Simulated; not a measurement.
**MgF2, one cell by several methods**

```
Mg F
1.0
     3.11236    0.00000    0.00000
    -1.55618    2.69538    0.00000
     0.00000    0.00000    5.15123
Mg F
1 2
Direct
  0.00000 0.00000 0.00000
  0.33333 0.66667 0.18271
  0.66667 0.33333 0.81729
```

Atoms are numbered in the order listed.

The structure comes from a relaxation in the same program, started in the CdI2 type, and has space group P-3m1. Whether it is a known phase or the ground state wasn't checked.

Methods: DFT, PBE, PAW with the program's default frozen-core files, scalar-relativistic; DFT, PBE, all-electron PAW with datasets made for the crystal, scalar-relativistic; DFT, PBE, all-electron LAPW, scalar-relativistic.

For PAW: a Γ-centred 13×13×7 k mesh, Fermi–Dirac smearing of 0.05 eV, cutoff 420 eV, no spin polarisation. The crystal-made all-electron datasets (AE datasets) take a cutoff of 360 eV at this cell. LAPW targets a basis error of 1 meV/atom. The runs share mesh, smearing and spin set-up. Plane-wave (PAW) pressures include the program's estimate of the Pulay term.

Stress and pressure are positive in compression.

Levels count from the top of the valence band.

```
                             quantity     PAW  AE datasets    LAPW
                       pressure (GPa)       ?         0.06    0.06
                        band gap (eV)   6.888        6.877   6.876
       highest filled level at A (eV)  -0.478       -0.476  -0.477
         lowest empty level at A (eV)   8.445        8.434   8.433
       highest filled level at H (eV)  -0.286       -0.286  -0.286
         lowest empty level at H (eV)  13.554       13.548  13.547
       highest filled level at L (eV)  -0.338       -0.339  -0.339
         lowest empty level at L (eV)  12.336       12.326  12.326
field gradient Vzz at Mg1 (10²¹ V/m²)    1.49         1.51       –
 field gradient Vzz at F2 (10²¹ V/m²)   -3.12        -3.10       –
```

Q: Fill in "PAW" for the row "pressure (GPa)".

A: 0.02.

Timing: 3 timed runs behind this (inputs of 3 atoms) needed 18 to 31 s of wall time each, on one thread (processor not recorded). The program was a development build.
